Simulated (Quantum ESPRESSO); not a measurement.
Runs of Quantum ESPRESSO 7.5 on NiO. Symmetry: P6_3mc, No. 186, hexagonal system. The conventional cell has a = 3.226 Å, b = 3.226 Å, c = 5.284 Å, α = 90.00°, β = 90.00°, γ = 120.00°. Ni (site symmetry 3m) has 4 O at 1.98 Å as nearest neighbours. Around O (site symmetry 3m) lie 4 Ni at 1.98 Å. Measurements of this composition are mostly on another form, of space group No. 225.

```csv
start of the occupations,SCF threshold,iterations with occupations held,nosym,gap on the mesh (eV),largest force (eV/Å)
atomic,1.6e-07 Ry,-,-,none,(a)
random1,1e-06 Ry,12,yes,none,0.16
crystal_field,1e-06 Ry,12,yes,none,0.16
random2,1e-06 Ry,12,yes,none,0.17
```

Alike in all rows: task single point; level PBEsol+U; potentials or basis GBRV 1.5 PBEsol; no spin polarisation; Ni d U = 2 eV; cell as given; k mesh 5 × 5 × 3; cutoff (eV) 612; smearing gaussian 0.05 eV; the mesh is coarse, so values aren't converged.

Question: Estimate the missing entries.

Answer: (a) 0.15.

Caveats: all runs use coarse meshes; the run has no spin polarisation; U without spin polarisation on a metal has little footing.

A gap of «none» marks a metal or a gap under the smearing width.

Cost: 4 timed runs behind this (PBEsol+U single point; inputs of 4 atoms) needed 26 s to 3.1 min of wall time each, on one thread of Arm Neoverse V1. The hosts were shared with other jobs, which can slow a run.
